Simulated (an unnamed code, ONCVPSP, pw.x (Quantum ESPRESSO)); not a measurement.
**From atom to crystal: ONCV potential for W**

tungsten, optimised norm-conserving Vanderbilt (ONCV), made with ONCVPSP 4.0.1.1 (patched build) (PBE, scalar-relativistic). Core [Kr] 4d10 4f14, reference 5s2 5p6 5d4.5 6s1.5. Waves: 5s+6s: rc 1.65 bohr, ncon 4, nbas 6, qcut 6.4 1/bohr, 3 projectors, debl 1.9 Ha; 5p: rc 1.90 bohr, ncon 4, nbas 8, qcut 7.2 1/bohr, 2 projectors, debl 1.8 Ha; 5d: rc 2.40 bohr, ncon 4, nbas 9, qcut 7.8 1/bohr, 2 projectors, debl 2.8 Ha. Local part: polynomial inside 1.30 bohr (lpopt 5, dvloc0 0 Ha). Core correction: none.

Crystal test: bcc W in pw.x 7.5, no spin, 14³ k-points, Fermi–Dirac smearing 0.01 Ry, cutoffs 60/240 Ry. The reference is all-electron LAPW (unnamed code) with the same functional, mesh and smearing; V0 and B0 come from Birch–Murnaghan fits to the pressures at five volumes. Errors are pseudo minus all-electron; Δ is the rms difference of the E(V) curves that follow from these fits, minima aligned, over ±6 % about the mean V0. Mesh and smearing are coarse, so the numbers serve the comparison and aren't converged zero-temperature values; the lattice is a test structure that the element need not adopt.

| V (Å³/atom) | P all-electron (GPa) | P pseudo (GPa) |
| --- | --- | --- |
| 15.323 | 17.51 | 13.12 |
| 15.727 | 8.35 | 4.39 |
| 16.130 | 0.30 | -3.30 |
| 16.533 | -6.79 | -10.07 |
| 16.936 | -13.02 | -16.01 |

All-electron: a0 = 3.184 Å (V0 = 16.15 Å³/atom), B0 = 300.6 GPa.

Pseudopotential: mean pressure error (GPa): -3.64; a0 (Å): 3.172; a0 error (%): -0.41; B0 error (%): +0.4; Δ (meV/atom): 12.9.

Problem. At the middle volume, how do free energy and pressure move when the wave cutoff is lowered (ecutrho kept at four times it)?

Solution.

```csv
cutoff (Ry),shift of F (meV/atom),shift of P (GPa)
27,+1191.0,-50.05
36,+101.3,-7.33
48,+5.4,+0.09
```

The run at the middle volume (104 k-points, 8 iterations) took about 5.4 s on one core of a shared host (AMD EPYC 9R45 96-Core Processor, 96 threads, 376 GiB, load 16).
